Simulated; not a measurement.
All numbers below come from an electronic-structure code, DFT PBE, scalar-relativistic, plane waves, PAW. Settings: cutoff 420 eV, Γ-centred meshes spaced at most about 0.3 Å⁻¹, and about 0.25 Å⁻¹ or finer for metals (2π included), Gaussian smearing. No spin polarisation.

Temperature and zero-point effects are left out.

Task: Order these relaxed structures of Al2RuN3 by energy, lowest first, with the energy over the lowest of them.
A.

```xyz
6
Lattice="5.1350 0.0000 0.0000 -2.5675 4.4470 0.0000 0.0000 0.0000 2.6515" Properties=species:S:1:pos:R:3 pbc="T T T"
Al    2.5675    1.4823    1.3258
Al    0.0000    2.9647    1.3258
Ru    0.0000    0.0000    1.3258
N     2.5675    0.0000    0.0000
N    -1.2837    2.2235    0.0000
N     1.2837    2.2235    0.0000
```

B.

```xyz
6
Lattice="2.7859 0.0000 0.0000 0.0000 2.7859 0.0000 0.0000 0.0000 9.3975" Properties=species:S:1:pos:R:3 pbc="T T T"
Al    0.0000    1.3929    5.7124
Al    1.3929    0.0000    3.6850
Ru    0.0000    0.0000    0.0000
N     1.3929    1.3929    0.0000
N     0.0000    1.3929    3.6176
N     1.3929    0.0000    5.7799
```

Result: B (0 meV/atom), A (777 meV/atom). Forms: B P-4m2; A P6/mmm. Counting N atoms around Al and Ru (those within 1.25 times the shortest such distance or 1.15 times the sum of covalent radii, 1.27 where that leaves under three; the shortest distance is added where it exceeds 1.18 times the sum of covalent radii): B has Al 5, Ru 4; A has Al 6, Ru 12 from 2.9 Å. Both come from invented guesses. The lowest form computed isn't among them: it has space group P1 (No. 1), 12.2 Å³/atom and lies 6 meV/atom below the best shown.

No dispersion correction is applied, so the spacing and binding between layers, chains or molecules are poorly described (P-4m2), and this can change margins and order among such cells. Cells relaxed within their symmetry can be saddle points. Some types were kept out of the candidates beforehand, so the set may lack a known form.
